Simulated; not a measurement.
# WO2: the cost of one run

Program: an electronic-structure code. Level of theory: DFT PBE+D3(BJ), scalar-relativistic, plane waves, PAW. These are calculated values, not measurements.

1 further run of the same task is left out (set aside as unsound or not needed).

## 1. Starting point

It takes space group P3m1 (No. 156, trigonal). The conventional cell has a = 3.086 Å, b = 3.086 Å, c = 5.009 Å, α = 90.00°, β = 90.00°, γ = 120.00°. W (site symmetry 3m) has 4 O at 1.70 to 2.04 Å as nearest neighbours. Around O (site symmetry 3m) lie 1 W at 1.70 Å. O (site symmetry 3m) has 3 W at 2.04 Å as nearest neighbours.

As a file:

```xyz
3
Lattice="3.0859 0.0000 0.0000 -1.5429 2.6724 0.0000 0.0000 0.0000 5.0093" Properties=species:S:1:pos:R:3 pbc="T T T"
W     0.0000    0.0000    3.2025
O     0.0000    0.0000    4.9057
O     0.0000    1.7816    2.2171
```

It is the end of an earlier relaxation with the same method, from a generated guess; it needn't be the stable form of this composition. At a tolerance of 0.02 Å it has space group P3m1 (No. 156); it has 13.77 Å³/atom, an uncorrected energy of -1.34 eV/atom over the elements.

## 2. Electronic structure at the relaxed geometry

input.yaml reads:

```yaml
crystal:
  lattice:
    - [3.0858750825, 0.0, 0.0]
    - [-1.5429375412, 2.6724462143, 0.0]
    - [0.0, 0.0, 5.0093112473]
  atoms:
    - { symbol: W, position: [0.0, 0.0, 0.6393062851] }
    - { symbol: O, position: [0.0, 0.0, 0.9793139695] }
    - { symbol: O, position: [0.3333333333, 0.6666666667, 0.4426056654] }
basis:
  ecutwfc: 420
kpoints:
  mp_grid: { grid: [12, 12, 6] }
  band_path:
    path:
      - [[0.0, 0.0, 0.0], [0.5, 0.0, 0.0], [0.33333333, 0.33333333, 0.0], [0.0, 0.0, 0.0], [0.0, 0.0, 0.5], [0.5, 0.0, 0.5], [0.33333333, 0.33333333, 0.5], [0.0, 0.0, 0.5]]
      - [[0.5, 0.0, 0.5], [0.5, 0.0, 0.0]]
      - [[0.33333333, 0.33333333, 0.5], [0.33333333, 0.33333333, 0.0]]
    npoints: 14
hamiltonian:
  xc: pbe
  dispersion: d3bj
scf:
  occupations: { method: gaussian, width: 0.02 }
  n_extra_bands: 7
output:
  forces: true
  stress: true
  eigenvalues: true
  populations: true
  dos: { projected: true, de: 0.02, nscf_kmesh: { grid: [18, 18, 9] } }
  bader: true
```

Run with:

```bash
$ dft run input.yaml --threads 1 --pin off --max-ram 2048MiB --backend cpu --events-out ev --progress --plain --runs-dir out
```

What time and memory should one allow on 1 thread of Intel Xeon Platinum 8259CL at 2.50GHz (Skylake/Cascade Lake), shared host?

About 83 s, with a peak of 0.46 GiB.
